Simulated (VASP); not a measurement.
Here is a VASP 6.6.1 calculation.

The input INCAR:

```
SYSTEM = NaCl
PREC     = Accurate       ! precision mode
ENCUT    = 520            ! plane-wave cutoff, eV
EDIFF    = 1E-7           ! SCF threshold, eV
ISMEAR   = 0              ! smearing method
SIGMA    = 0.03           ! smearing width, eV
LREAL    = .False.        ! projectors in reciprocal space
LASPH    = .True.         ! aspherical terms in the spheres
NELM     = 120            ! most SCF steps
ALGO     = Normal         ! electronic algorithm
ISIF     = 2              ! what is computed and relaxed
LWAVE    = .False.        ! write WAVECAR
LCHARG   = .False.        ! write CHGCAR
LDIPOL   = .True.       
IDIPOL   = 3            
DIPOL    = 0.5 0.5 0.500
GGA      = PE             ! functional
IVDW     = 12             ! dispersion correction
IBRION   = 2              ! ionic algorithm
NSW      = 90             ! ionic steps
EDIFFG   = -0.01          ! ionic threshold
KPAR     = 4
```

Contents of KPOINTS:

```
regular mesh
0
Gamma
  7 7 1
  0 0 0
```

File POSCAR:

```
NaCl
1.0
    3.9456134400      0.0000000000      0.0000000000
    0.0000000000      3.9456134400      0.0000000000
    0.0000000000      0.0000000000     27.9498500000
Na Cl
6 6
Direct
    0.0000000000      0.0000000000      0.2504485700
    0.5000000000      0.5000000000      0.3502691400
    1.0000000000      1.0000000000      0.4500897100
    0.5000000000      0.5000000000      0.5499102900
    1.0000000000      1.0000000000      0.6497308600
    0.5000000000      0.5000000000      0.7495514300
    0.5000000000      0.5000000000      0.2504485700
    0.0000000000      0.0000000000      0.3502691400
    0.5000000000      0.5000000000      0.4500897100
    0.0000000000      1.0000000000      0.5499102900
    0.5000000000      0.5000000000      0.6497308600
    0.0000000000      0.0000000000      0.7495514300
```

Potentials or basis: VASP PAW PBE potentials, release 64 (Na_pv, Cl).

Command:

```console
$ cat potpaw_PBE.64/Na_pv/POTCAR potpaw_PBE.64/Cl/POTCAR > POTCAR
$ mpirun -np 4 vasp_std > vasp.out
```

Task: What does it give for the dispersion energy per atom?

Result: -0.193 eV.

Task: Estimate the band gap on the k mesh.

Result: 5.15 eV, direct.

Task: Predict the energy gained by relaxing.

Result: 1.5 meV/atom.

Forces in eV/Å, atoms in the order of the input:
```
Na   0.000  0.000 -0.002
Na   0.000  0.000 -0.002
Na   0.000  0.000 -0.002
Na   0.000  0.000  0.002
Na   0.000  0.000  0.002
Na   0.000  0.000  0.002
Cl   0.000  0.000 -0.002
Cl   0.000  0.000 -0.002
Cl   0.000  0.000 -0.001
Cl   0.000  0.000  0.001
Cl   0.000  0.000  0.002
Cl   0.000  0.000  0.002
```

As with any semilocal functional, this PBE gap is likely too small.

Run time: the PBE+D3(BJ) relaxation behind this (12 atoms in its input) took 9.7 min (wall time) on 4 MPI ranks of Intel Xeon 6975P-C (Granite Rapids). The host was shared with other jobs.
